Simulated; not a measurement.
# Structure optimisation: rhenium, fcc

All numbers below come from DFT, revPBE, plane waves (420 eV) with PAW, scalar-relativistic. The PAW files were generated under PBE, with cores re-solved for the functional.

k-point mesh 14×14×14, Fermi-Dirac smearing 0.1 eV, no spin polarisation. Cell and atoms relax.

Starting structure:

```yaml
crystal:
  lattice:
    - [0.0, 1.9449117208, 1.9449117208]
    - [1.9449117208, 0.0, 1.9449117208]
    - [1.9449117208, 1.9449117208, 0.0]
  atoms:
    - { symbol: Re, position: [0.0, 0.0, 0.0] }
hamiltonian:
  xc: revpbe
  pseudopotentials:
    kind: paw
    paw:
      Re: "pseudopotentials/Re.paw"
basis:
  ecutwfc: 420
  fft_grid_basis: typed
kpoints:
  mp_grid: { grid: [14, 14, 14], shift: [0, 0, 0] }
magnetization:
  spin_polarized: false
scf:
  occupations: { method: fermi_dirac, width: 0.1 }
relax:
  max_steps: 60
  f_tol: 0.01
  cell: {}
```

Question: What cell does the relaxation end in?

Answer: Fm-3m with a = 3.925 Å; 15.12 Å³ per atom against 14.71 at the start (2.8 %).

Question: How much energy does the relaxation gain?

Answer: 12.6 meV per atom.

Path of the relaxation (the plane waves are chosen anew near the end, which can shift the energy a little):

```tsv
step	E − E(final) (meV/atom)	V (Å³/atom)	P (GPa)	max force (eV/Å)
0	12.61	14.714	10.21	0.000
1	0.65	15.166	-1.05	0.000
2	0.45	15.121	-0.01	0.000
3	0.00	15.121	-0.01	0.000
```

Run time: the revPBE relaxation behind this took 2.1 s of wall time on 2 threads (processor not recorded). The program was a development build.
